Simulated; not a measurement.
All numbers below come from an electronic-structure code, DFT PBE, scalar-relativistic, plane waves, PAW. All cells share a 420 eV cutoff and Γ-centred k meshes spaced at most about 0.3 Å⁻¹ (about 0.25 or finer for metals, 2π included). No spin polarisation.

Temperature and zero-point effects are left out.

Problem. Order these relaxed structures of Zr₄ScCu by energy, lowest first, with the energy over the lowest of them.
A.

Space group Cmmm (No. 65). a = 6.127 Å, b = 9.386 Å, c = 4.792 Å, α = 90.00°, β = 90.00°, γ = 90.00°
| atom | site | symmetry | x | y | z |
| --- | --- | --- | --- | --- | --- |
| Zr | 4i | m2m | 0.5000 | 0.1616 | 0.0000 |
| Zr | 4f | ..2/m | 0.2500 | 0.7500 | 0.5000 |
| Sc | 2a | mmm | 0.0000 | 0.0000 | 0.0000 |
| Cu | 2c | mmm | 0.5000 | 0.0000 | 0.5000 |

B.

Space group P-3m1 (No. 164). a = 3.226 Å, b = 3.226 Å, c = 14.593 Å, α = 90.00°, β = 90.00°, γ = 120.00°
| atom | site | symmetry | x | y | z |
| --- | --- | --- | --- | --- | --- |
| Zr | 2d | 3m. | 0.6667 | 0.3333 | 0.8165 |
| Zr | 2d | 3m. | 0.6667 | 0.3333 | 0.3553 |
| Sc | 1a | -3m. | 0.0000 | 0.0000 | 0.0000 |
| Cu | 1b | -3m. | 0.0000 | 0.0000 | 0.5000 |

Solution. B (0 meV/atom), A (151 meV/atom). Counting all near atoms (those within 1.25 times the shortest distance at each site; a plus sign parts nearer from farther groups; a slash parts the counts of unlike sites): B has Zr 12/3+9, Sc 12, Cu 6+6; A has Zr 8/12, Sc 18, Cu 8. Both come from invented guesses. The lowest form computed isn't among them: it has space group P2_1/m (No. 11), 21.9 Å³/atom and lies 24 meV/atom below the best shown. Even the lowest of the cells shown lies +0.07 eV/atom against the elements.

Cells relaxed within their symmetry can be saddle points. Some candidate types were left out of the draw beforehand, so a known form may be missing.
